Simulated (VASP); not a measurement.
# MoSeS in VASP: further runs, part 2 of 2

VASP 6.6.1. Earlier steps stand in the parts before.

## (3) Single point, PBEsol+D3(BJ)

This run uses another cell than the first one, of 52.12 Å³/atom, 0.593 times its volume.

File INCAR:

```
SYSTEM = MoSeS
ALGO = Normal
DIPOL = 0.5 0.5 0.499
EDIFF = 1E-6
ENCUT = 520
GGA = PS
IDIPOL = 3
ISIF = 2
ISMEAR = 0
IVDW = 12
LASPH = .TRUE.
LCHARG = .TRUE.
LDIPOL = .TRUE.
LELF = .TRUE.
LREAL = .FALSE.
LVACPOTAV = .TRUE.
LVHAR = .TRUE.
LWAVE = .FALSE.
NBANDS = 20
NELM = 100
PREC = Accurate
SIGMA = 0.03
```

File KPOINTS:

```
k-points
0
G
  12 12 1
  0 0 0
```

File POSCAR:

```
MoSeS
1.0
    3.2400000000      0.0000000000      0.0000000000
   -1.6200000000      2.8059223083      0.0000000000
    0.0000000000      0.0000000000     17.2000000000
S Mo Se
1 1 1
Direct
    0.6666670000      0.3333330000      0.4069767442
    0.3333330000      0.6666670000      0.4959302326
    0.6666670000      0.3333330000      0.5930232558
```

Potentials or basis: VASP PAW PBE potentials, release 64 (S, Mo_sv, Se).

Launch:

```sh
> cat potpaw_PBE.64/S/POTCAR potpaw_PBE.64/Mo_sv/POTCAR potpaw_PBE.64/Se/POTCAR > POTCAR
> mpirun -np 1 vasp_std > vasp.out
```

OUTCAR:

```text
SYSTEM = MoSeS
   EDIFF = 1E-6
   ENCUT = 520
   GGA = PS
   ISIF = 2
   ISMEAR = 0
   IVDW = 12
   LASPH = .TRUE.
   LREAL = .FALSE.
   NELM = 100
   PREC = Accurate
 IVDW          = 12

 ion  position               nearest neighbor table
   1  0.667  0.333  0.407-   2 2.42   2 2.42   2 2.42
   2  0.333  0.667  0.496-   1 2.42   1 2.42   1 2.42   3 2.51   3 2.51   3 2.51
   3  0.667  0.333  0.593-   2 2.51   2 2.51   2 2.51

  LATTYP: Found a hexagonal cell.
 ALAT       =     3.2400000000
 C/A-ratio  =     5.3086419753

[... 631 lines left out ...]
  FORCE on cell =-STRESS in cart. coord.  units (eV):
  Direction    XX          YY          ZZ          XY          YZ          ZX
  --------------------------------------------------------------------------------------
  -------------------------------------------------------------------------------------
  Total      -1.78020    -1.78020    -0.22144    -0.00000     0.00000     0.00000
  in kB     -18.24025   -18.24025    -2.26896    -0.00000     0.00000     0.00000
  external pressure =      -12.92 kB  Pullay stress =        0.00 kB

 VOLUME and BASIS-vectors are now :
 -----------------------------------------------------------------------------
  energy-cutoff  :      520.00
  volume of cell :      156.37
      direct lattice vectors                 reciprocal lattice vectors
     3.240000000  0.000000000  0.000000000     0.308641975  0.178194528  0.000000000
    -1.620000000  2.805922308  0.000000000     0.000000000  0.356389055  0.000000000
     0.000000000  0.000000000 17.200000000     0.000000000  0.000000000  0.058139535

 POSITION                                       TOTAL-FORCE (eV/Angst)
 -----------------------------------------------------------------------------------
      1.62000      0.93531      7.00000        -0.000000     -0.000000      0.318640
     -0.00000      1.87062      8.53000         0.000000      0.000000     -0.495402
      1.62000      0.93531     10.20000         0.000000     -0.000000      0.176762
 -----------------------------------------------------------------------------------
    total drift:                                0.001674     -0.000967      0.000095

  FREE ENERGIE OF THE ION-ELECTRON SYSTEM (eV)
  ---------------------------------------------------
  free  energy   TOTEN  =       -23.2500278752 eV

  energy  without entropy=      -23.2500278752  energy(sigma->0) =      -23.25002788

 vacuum level on the upper side and lower side of the slab         4.041         4.708
```

OSZICAR:

```text
N       E                     dE             d eps       ncg     rms          rms(c)
DAV:   1     0.156284166221E+03    0.15628E+03   -0.13805E+04   968   0.106E+03
DAV:   2    -0.132104945926E+02   -0.16949E+03   -0.16564E+03  1020   0.238E+02
DAV:   3    -0.236269910995E+02   -0.10416E+02   -0.10327E+02  1000   0.530E+01
[... 15 lines left out ...]
DAV:  19    -0.224672783667E+02   -0.40693E-04   -0.22208E-06   804   0.488E-03    0.194E-03
DAV:  20    -0.224672906046E+02   -0.12238E-04   -0.66402E-07   780   0.233E-03    0.718E-04
DAV:  21    -0.224672941534E+02   -0.35488E-05   -0.13390E-07   704   0.106E-03    0.467E-04
DAV:  22    -0.224672955119E+02   -0.13585E-05   -0.73576E-08   624   0.715E-04    0.337E-04
DAV:  23    -0.224672956587E+02   -0.14677E-06   -0.64928E-09   596   0.283E-04
   1 F= -.23250028E+02 E0= -.23250028E+02  d E =-.647421E-13
```

stdout:

```text
POSCAR found type information on POSCAR S MoSe
 POSCAR found :  3 types and       3 ions
 scaLAPACK will be used
 -----------------------------------------------------------------------------
|                                                                             |
[... 23 lines left out ...]
|     field-free region was found. Please increase the size of  your cell     |
|     in the dimension of the dipole correction to obtain accurate            |
|     workfunction values.                                                    |
|                                                                             |
 -----------------------------------------------------------------------------
```

Wall time 47 s (1 thread of Intel Xeon 6975P-C (Granite Rapids), shared host); peak memory 0.28 GiB.

What came out:

| Quantity | Value |
| --- | --- |
| Free energy | -23.2500 eV |
| Largest force | 0.495 eV/Å |
| Band gap on the k mesh | 1.57 eV, indirect (least direct gap 1.58 eV) |
| Dispersion energy per atom | -0.261 eV |
| Ionisation potential of the upper face | 5.37 eV |

Forces on the atoms (eV/Å):
```
S    0.000  0.000  0.319
Mo   0.000  0.000 -0.495
Se   0.000  0.000  0.177
```

Caveat: the PAW data sets were made with another functional, which shifts forces and pressure a little. As with any semilocal functional, this PBEsol gap is likely too small.
